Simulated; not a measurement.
A relaxation of cell and atoms of B4SbAs3 as one 8-atom ordering (I-42m) on the zincblende lattice with a plane-wave code, at the level r2SCAN. It starts from the PBE minimum.

Input file:
```yaml
crystal:
  lattice:
    - [-2.4642451874, 2.4642451874, 4.9203447129]
    - [2.4642451874, -2.4642451874, 4.9203447129]
    - [2.4642451874, 2.4642451874, -4.9203447129]
  atoms:
    - { symbol: As, position: [0.25, 0.75, 0.5] }
    - { symbol: B, position: [0.8655315306, 0.3940155803, 0.0] }
    - { symbol: As, position: [0.5, 0.5, 0.0] }
    - { symbol: B, position: [0.1344684694, 0.1344684694, 0.5284840497] }
    - { symbol: As, position: [0.75, 0.25, 0.5] }
    - { symbol: B, position: [0.3940155803, 0.8655315306, 0.0] }
    - { symbol: Sb, position: [0.0, 0.0, 0.0] }
    - { symbol: B, position: [0.6059844197, 0.6059844197, 0.4715159503] }
kpoints:
  mp_grid: { grid: [6, 6, 6] }
hamiltonian:
  xc: r2scan
scf:
  occupations: { method: fermi_dirac, width: 0.02 }
relax:
  f_tol: 0.005
  cell: {}
output:
  write_density: true
  write_potential: true
  elf: true
  volumetric_format: npy
```

Command: `dft run input.yaml --threads 4 --pin off --max-ram 6451MiB --backend cpu --events-out ev --progress --plain --runs-dir out`. It took 16 s on 4 threads of AMD EPYC 9R45 96-Core Processor (Zen 5), with other jobs on the host, load about 0.5 per core; peak host memory 0.92 GiB.

Output, abridged:
```
Functional definition: r2SCAN
  parameter k0 = 0.174
  parameter k1 = 0.065
  parameter a1 = 4.9479
  exchange = r2scan_x(k0 = k0, k1 = k1, a1 = a1)
  correlation = r2scan_c
Crystal: 8 atoms, lattice volume = 119.515 Å³
Basis set: ecut = 500 eV, 2977 PW (Γ)
Bands: 44, of which v1, the nominal top of the filled ones, is band 36 counted from 1 (35 counted from 0)
Symmetry: 8 space group operations
Space group: I-42m (ITA 121)
k-points: 30 of 216 (time reversal used)
preconditioner: auto → Resta (q_TF=auto, 2.507 Å⁻¹)  ε∞=4.3  [insulator: Δε(μ)=1.175 eV  σ=0.020 eV  ℏωp=19.2 eV]
SCF 1 converged in 7 iterations: F = -21718.764764 eV  dr2 = 1.34e-8
relax step 1: F+E_penalty+E_count = -21718.76476385 eV  max|allowed force component| = 2.209e-2 eV/Å  Δτ_max = 0.0000 Å  P = -1.899 GPa  Ω = 119.515 Å³
SCF 2 converged in 6 iterations: F = -21718.775092 eV  dr2 = 4.09e-8
relax step 2: F+E_penalty+E_count = -21718.77509154 eV  max|allowed force component| = 4.279e-2 eV/Å  Δτ_max = 0.0042 Å  P = -0.098 GPa  Ω = 117.847 Å³
SCF 3 converged in 4 iterations: F = -21718.775692 eV  dr2 = 4.12e-8
relax step 3: F+E_penalty+E_count = -21718.77569217 eV  max|allowed force component| = 8.409e-3 eV/Å  Δτ_max = 0.0042 Å  P = +0.004 GPa  Ω = 117.725 Å³
SCF 4 converged in 3 iterations: F = -21718.775697 eV  dr2 = 6.40e-9
relax step 4: F+E_penalty+E_count = -21718.77569672 eV  max|allowed force component| = 1.168e-3 eV/Å  Δτ_max = 0.0005 Å  P = +0.000 GPa  Ω = 117.728 Å³
SCF 5 converged in 3 iterations: F = -21718.775708 eV  dr2 = 2.08e-9
relax step 5: F+E_penalty+E_count = -21718.77570778 eV  max|allowed force component| = 1.679e-4 eV/Å  Δτ_max = 0.0001 Å  P = -0.000 GPa  Ω = 117.730 Å³
SCF 6 converged in 4 iterations: F = -21718.775509 eV  dr2 = 2.64e-11
relax step 6: F+E_penalty+E_count = -21718.77550928 eV  max|allowed force component| = 1.743e-4 eV/Å  Δτ_max = 0.0000 Å  P = -0.002 GPa  Ω = 117.730 Å³  (SCF on a basis re-selected at this cell)
SCF converged after 4 iterations
Free energy (F): -21718.775509 eV
Fermi energy:    11.493715 eV
--- Stress (GPa, compression-positive) ---
       -0.001538       0.000000       0.000000
        0.000000      -0.001538       0.000000
        0.000000       0.000000      -0.002218
  P = ⅓ Tr σ = -0.0018 GPa (-0.018 kbar)
--- Relaxed structure (5 steps of the walk, 5 accepted, 1 SCFs on fresh bases) ---
  F+E_penalty+E_count = -21718.77550928 eV   max|allowed force component| = 1.743e-4 eV/Å
  cell:  # Å, volume = 117.7297 Å³
    - [-2.451850, 2.451850, 4.895968]
    - [2.451850, -2.451850, 4.895968]
    - [2.451850, 2.451850, -4.895968]
  atoms:
    - { symbol: As, position: [0.250000, 0.750000, 0.500000] }
    - { symbol: B, position: [0.865473, 0.394014, 0.000000] }
    - { symbol: As, position: [0.500000, 0.500000, 0.000000] }
    - { symbol: B, position: [0.134527, 0.134527, 0.528541] }
    - { symbol: As, position: [0.750000, 0.250000, 0.500000] }
    - { symbol: B, position: [0.394014, 0.865473, 0.000000] }
    - { symbol: Sb, position: [0.000000, 0.000000, 0.000000] }
    - { symbol: B, position: [0.605986, 0.605986, 0.471459] }
```

Planar averages along the third cell vector, from rho_z.tsv and v_z.tsv (valence density with its augmentation; electrostatic potential energy of an electron, of which only differences have a meaning):
```
z (Å)  ρ (e/Å³)  v_es (eV)
 0.00     1.084       3.81
 0.13     1.053       3.88
 0.40     0.849       4.42
 0.53     0.716       4.88
 0.80     0.486       6.05
 0.93     0.406       6.67
 1.20     0.317       7.75
 1.33     0.298       8.09
 1.47     0.289       8.26
 1.73     0.300       8.12
 1.87     0.324       7.85
 2.13     0.433       7.14
 2.27     0.531       6.77
 2.40     0.658       6.45
 2.67     0.956       5.99
 2.80     1.079       5.86
 3.07     1.149       5.80
 3.20     1.079       5.86
 3.47     0.807       6.19
 3.60     0.658       6.45
 3.73     0.531       6.77
 4.00     0.366       7.51
 4.13     0.324       7.85
 4.40     0.290       8.26
 4.53     0.289       8.26
 4.67     0.298       8.09
 4.93     0.352       7.26
 5.07     0.406       6.67
 5.33     0.590       5.43
 5.47     0.716       4.88
 5.73     0.969       4.09
 5.87     1.053       3.88
```

The walk took 5 steps, besides SCFs solved again on a fresh basis, and changed the volume by -1.5 %. The last SCF, on a fresh basis, lies 1.3 meV an atom below the first. At the end: it is tetragonal, I-42m (No. 121); conventional cell a = 4.904 Å, c = 9.792 Å, 14.72 Å³ an atom. As is surrounded by 4 B at 2.10 Å; B is surrounded by 3 As at 2.07–2.10 Å and 1 Sb at 2.23 Å; As is surrounded by 4 B at 2.07 Å; Sb is surrounded by 4 B at 2.23 Å.

Simulation only: spin-unpolarised, and no claim that this is the phase found in nature.
